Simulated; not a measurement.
# NbIr: how settings move the results

The task, for NbIr: sweep the k-point mesh shifted by half a step.

Method: DFT r2SCAN, scalar-relativistic, plane waves, PAW.

## Step 1: The system as given

Symmetry: P4/mmm, No. 123, tetragonal system. The conventional cell has a = 2.848 Å, b = 2.848 Å, c = 3.863 Å, α = 90.00°, β = 90.00°, γ = 90.00°. Nb (site symmetry 4/mmm) has 8 Ir at 2.79 Å and 4 Nb at 2.85 Å as nearest neighbours. Around Ir (site symmetry 4/mmm) lie 8 Nb at 2.79 Å and 4 Ir at 2.85 Å.

Structure file:

```cif
data_structure
_symmetry_space_group_name_H-M 'P4/mmm'
_symmetry_Int_Tables_number 123
_cell_length_a 2.8480
_cell_length_b 2.8480
_cell_length_c 3.8630
_cell_angle_alpha 90.000
_cell_angle_beta 90.000
_cell_angle_gamma 90.000
_cell_volume 31.33
loop_
_atom_site_label
_atom_site_type_symbol
_atom_site_symmetry_multiplicity
_atom_site_Wyckoff_symbol
_atom_site_fract_x
_atom_site_fract_y
_atom_site_fract_z
_atom_site_occupancy
Nb1 Nb 1 d 0.50000 0.50000 0.50000 1
Ir1 Ir 1 a 0.00000 0.00000 0.00000 1
```

The structure comes from the Crystallography Open Database; it is used as listed.

## Step 2: The base input

File input.yaml:

```yaml
crystal:
  lattice:
    - [2.848, 0.0, 0.0]
    - [0.0, 2.848, 0.0]
    - [0.0, 0.0, 3.863]
  atoms:
    - { symbol: Nb, position: [0.5, 0.5, 0.5] }
    - { symbol: Ir, position: [0.0, 0.0, 0.0] }
basis:
  ecutwfc: 500
kpoints:
  mp_grid: { grid: [14, 14, 12] }
hamiltonian:
  xc: r2scan
scf:
  occupations: { method: gaussian, width: 0.1 }
output:
  forces: true
  stress: true
  eigenvalues: true
  populations: true
```

Its results, from an earlier run: -8256.7622 eV/atom at zero smearing, pressure 3.07 GPa, largest force 0.000 eV/Å, no gap on the mesh, in 7 SCF cycles and 20 s.

## Step 3: K-point mesh shifted by half a step set to 10×10×8

File input.yaml:

```yaml
crystal:
  lattice:
    - [2.848, 0.0, 0.0]
    - [0.0, 2.848, 0.0]
    - [0.0, 0.0, 3.863]
  atoms:
    - { symbol: Nb, position: [0.5, 0.5, 0.5] }
    - { symbol: Ir, position: [0.0, 0.0, 0.0] }
basis:
  ecutwfc: 500
kpoints:
  mp_grid: { grid: [10, 10, 8], shift: [0.5, 0.5, 0.5] }
hamiltonian:
  xc: r2scan
scf:
  occupations: { method: gaussian, width: 0.1 }
output:
  forces: true
  stress: true
  eigenvalues: true
```

## Step 4: K-point mesh shifted by half a step set to 12×12×10

Edit input.yaml of step 3 so:

```diff
@@ -11,3 +11,3 @@
 kpoints:
-  mp_grid: { grid: [10, 10, 8], shift: [0.5, 0.5, 0.5] }
+  mp_grid: { grid: [12, 12, 10], shift: [0.5, 0.5, 0.5] }
 hamiltonian:
```

## Step 5: K-point mesh shifted by half a step: 14×14×10

Edit input.yaml of step 4 so:

```diff
@@ -11,3 +11,3 @@
 kpoints:
-  mp_grid: { grid: [12, 12, 10], shift: [0.5, 0.5, 0.5] }
+  mp_grid: { grid: [14, 14, 10], shift: [0.5, 0.5, 0.5] }
 hamiltonian:
```

(Steps that only read results are left out.)

**Question.** What does this series show? Wanted: largest energy shift, k-point mesh shifted by half a step.

The runs gave:

| quantity | value |
| --- | --- |
| largest energy shift, k-point mesh shifted by half a step | -1.84 meV/atom at 10×10×8 |

The densest shifted mesh lands 1.13 meV/atom from the base run. These runs have no spin-orbit coupling; with Ir it would split and shift bands.

Run times: 4 of the runs behind this (r2SCAN single point; inputs of 2 atoms) took 4.7 to 20 s of wall time each, on 2 threads (processor not recorded). The program was a development build.
